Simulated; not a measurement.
## What a trial cell of Ga2As5 relaxes into

All numbers below come from an electronic-structure code, DFT PBE, scalar-relativistic, plane waves, PAW. Cutoff 420 eV, Gaussian smearing, Γ-centred meshes. Cell and atoms relax first on a coarse mesh, the cell is then made exact in the group found at 0.06 to 0.08 Å, and last on a converged mesh; the steps can't lower the symmetry of their start. No spin polarisation.

The guess for Ga2As5 was proposed by analogy with related compounds (P3m1, No. 156). Its size is a guess.

Space group P3m1 (No. 156). a = 3.900 Å, b = 3.900 Å, c = 23.500 Å, α = 90.00°, β = 90.00°, γ = 120.00°
| atom | site | symmetry | x | y | z |
| --- | --- | --- | --- | --- | --- |
| Ga | 1a | 3m. | 0.0000 | 0.0000 | 0.8723 |
| Ga | 1b | 3m. | 0.3333 | 0.6667 | 0.7277 |
| Ga | 1b | 3m. | 0.3333 | 0.6667 | 0.1681 |
| Ga | 1c | 3m. | 0.6667 | 0.3333 | 0.0234 |
| As | 1c | 3m. | 0.6667 | 0.3333 | 0.5447 |
| As | 1b | 3m. | 0.3333 | 0.6667 | 0.5979 |
| As | 1b | 3m. | 0.3333 | 0.6667 | 0.8319 |
| As | 1c | 3m. | 0.6667 | 0.3333 | 0.6872 |
| As | 1a | 3m. | 0.0000 | 0.0000 | 0.9766 |
| As | 1c | 3m. | 0.6667 | 0.3333 | 0.1277 |
| As | 1b | 3m. | 0.3333 | 0.6667 | 0.2723 |
| As | 1a | 3m. | 0.0000 | 0.0000 | 0.3128 |
| As | 1b | 3m. | 0.3333 | 0.6667 | 0.4021 |
| As | 1a | 3m. | 0.0000 | 0.0000 | 0.4553 |

Formation energies are uncorrected and refer to the elements' standard structures at the same level.

Task: Describe the relaxed structure.

Result: The symmetry stays P3m1 (No. 156). The volume per atom grows by 8.7 %, from 22.1 to 24.0 Å³. The shortest distance goes from 2.44 Å (Ga–As and As–As) to 2.43 Å (Ga–As). Conventional cell: a = 3.931 Å, c = 25.144 Å. Ga on its first site has 4 As at 2.43–2.52 Å; Ga on its second site has 4 As at 2.49–2.52 Å; Ga on its third site is surrounded by 4 As at 2.43–2.55 Å; Ga on its fourth site has 4 As at 2.43–2.52 Å; As on its first site is surrounded by 3 As at 2.60 Å and 3 As at 3.17 Å; 9 more sites not described.

```cif
data_structure
_symmetry_space_group_name_H-M 'P 1'
_symmetry_Int_Tables_number 1
_cell_length_a 3.9310
_cell_length_b 3.9310
_cell_length_c 25.1442
_cell_angle_alpha 90.000
_cell_angle_beta 90.000
_cell_angle_gamma 120.000
_cell_volume 336.49
loop_
_atom_site_label
_atom_site_type_symbol
_atom_site_fract_x
_atom_site_fract_y
_atom_site_fract_z
_atom_site_occupancy
Ga1 Ga 0.00000 0.00000 0.88069 1
Ga2 Ga 0.33333 0.66667 0.74576 1
Ga3 Ga 0.33333 0.66667 0.14990 1
Ga4 Ga 0.66667 0.33333 0.01525 1
As1 As 0.66667 0.33333 0.54671 1
As2 As 0.33333 0.66667 0.59750 1
As3 As 0.33333 0.66667 0.84585 1
As4 As 0.66667 0.33333 0.70508 1
As5 As 0.00000 0.00000 0.98084 1
As6 As 0.66667 0.33333 0.11557 1
As7 As 0.33333 0.66667 0.25119 1
As8 As 0.00000 0.00000 0.29857 1
As9 As 0.33333 0.66667 0.40828 1
As10 As 0.00000 0.00000 0.45882 1
```

Task: Give its energy and gap.

Result:

- Energy over the elements: −0.09 eV/atom
- Gap on the 12×12×2 mesh of the 14-atom cell: 0 eV (a metal)

A negative formation energy is needed for stability but isn't enough: competing phases decide.

The last run used Gaussian smearing of 0.10 eV. No dispersion correction is applied, so the spacing and binding between layers, chains or molecules are poorly described. The reference form of As is held partly by dispersion forces, which this level lacks. A structure relaxed within its symmetry needn't be a true minimum.

Cost: of two of the runs behind this (PBE cell relaxation; inputs of 14 atoms), the shorter took 2.6 min of wall time and the longer 20 min, on one thread of AMD EPYC 7R43 (Zen 3). Launch command: `dft run input.yaml --threads 1 --pin off --max-ram 2560MiB --backend cpu --events-out ev --progress --plain --runs-dir out`. The hosts were shared, so the times are rough. The program was a development build.
